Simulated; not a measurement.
## HgSb: the change of pressure and formation energy with volume per atom

Results calculated with an electronic-structure code, not measured. Plane-wave density functional theory, PAW datasets, Gaussian smearing 0.05 eV: one cell in which all forces lie under 0.002 eV/angstrom; stress (xx yy zz yz xz xy) and pressure positive in compression; site moments are of spin alone; formation energy from the elements run alike, uncorrected.

Cell of the first row (space group F-43m, No. 216):
```
HgSb
1.0
      0.0000     2.8451     2.8451
      2.8451     0.0000     2.8451
      2.8451     2.8451     0.0000
Hg Sb
1 1
Direct
  0.00000 0.00000 0.00000
  0.25000 0.25000 0.25000
```

Settings of every row: paw set soft_2; functional PBEsol; spin treatment none; moment partition spheres; spin axis none; wave cutoff 420 eV; k mesh 10x10x10; SCF start atoms; lower state search light; symmetry use detected.

Atom first moment, atom hubbard u: 0 on all atoms.

Limits: formation energy without spin-orbit coupling on heavy elements; the cell comes from a prototype or a list of computed structures and needn't be the stable phase.

| row | volume per atom (Å³) | pressure (GPa) | formation energy (eV per atom) | energy above relaxed cell (meV per atom) |
| --- | --- | --- | --- | --- |
| 1 | 23.03 | 39.79 | 1.0781 | 838.77 |
| 2 | 25.794 | 20.06 | 0.5782 | 338.94 |
| 3 | 28.889 | 7.75 | 0.3215 | 82.22 |
| 4 | 31.502 | 2.00 | 0.2473 | 7.98 |
| 5 | 32.158 | 0.96 | 0.2412 | 1.9 |
| 6 | 32.355 | 0.65 | 0.2402 | 0.9 |
| 7 | 32.814 | ? | ? | ? |
| 8 | 33.471 | -0.86 | 0.2411 | 1.83 |
| 9 | 34.127 | -1.61 | 0.2462 | 6.94 |

Question: what pressure and formation energy should row 7 give?

Worked fit of pressure. Take u = (V_r/V)^(2/3) − 1 with V_r = 31.83 Å³ an atom, which is twice the finite (Eulerian) strain; such expansions in the strain, on which the Birch-Murnaghan equation of state is built, carry the rest volume and the bulk modulus. The shown rows have u = 0.24078, 0.15048, 0.06677, 0.00693, -0.00681, -0.01085, -0.03296, -0.04539. Least squares give pressure = 1.434 + 77.18 × u + 252.8 × u² + 367.1 × u³ GPa; a parabola predicts inner rows, each left out in turn, worse (root mean square 0.29 against 0.13 GPa). The rows lie off it by -0.01, 0.04, -0.07, 0.02, 0.04, 0.02, -0.01, -0.03 (root mean square 0.035 GPa). The pressure vanishes at u = -0.0198, or V = 32.8 Å³ an atom, and there the bulk modulus at fixed shape and fractions is B = −V dP/dV = (2/3)(1 + u) dP/du = 44.2 GPa. The withheld row has u = -0.02009, so the fit gives 1.434 + 77.18 × (-0.02009) + 252.8 × (-0.02009)² + 367.1 × (-0.02009)³ = -0.02 GPa.

The calculation gave -0.01 GPa. The fit lies 0.01 GPa (130 % of the value, 0.024 % of the column's range) below it, one unit of the last digit.

Worked fit of formation energy. Take u = (V_r/V)^(2/3) − 1 with V_r = 31.83 Å³ an atom, which is twice the finite (Eulerian) strain; such expansions in the strain, on which the Birch-Murnaghan equation of state is built, carry the rest volume and the bulk modulus. The shown rows have u = 0.24078, 0.15048, 0.06677, 0.00693, -0.00681, -0.01085, -0.03296, -0.04539. Least squares give formation energy = 0.24343 + 0.41691 × u + 10.8962 × u² + 7.3518 × u³ eV per atom; a parabola predicts inner rows, each left out in turn, worse (root mean square 0.006 against 0.00088 eV per atom). The rows lie off it by 0.0000, 0.0002, -0.0005, 0.0005, 0.0001, 0.0000, -0.0002, -0.0001 (root mean square 0.00027 eV per atom). The withheld row has u = -0.02009, so the fit gives 0.24343 + 0.41691 × (-0.02009) + 10.8962 × (-0.02009)² + 7.3518 × (-0.02009)³ = 0.2394 eV per atom.

The calculation gave 0.2393 eV per atom. The fit lies 0.0001 eV per atom (0.012 % of the column's range) above it, one unit of the last digit.

The other values of row 7: energy above relaxed cell 0 meV per atom.

Run times: 9 timed runs behind this (PBEsol single point; inputs of 2 atoms) took 1.9 to 3.1 s of wall time each (median 2.8 s), on 4 threads (processor not recorded). The program was a development build.
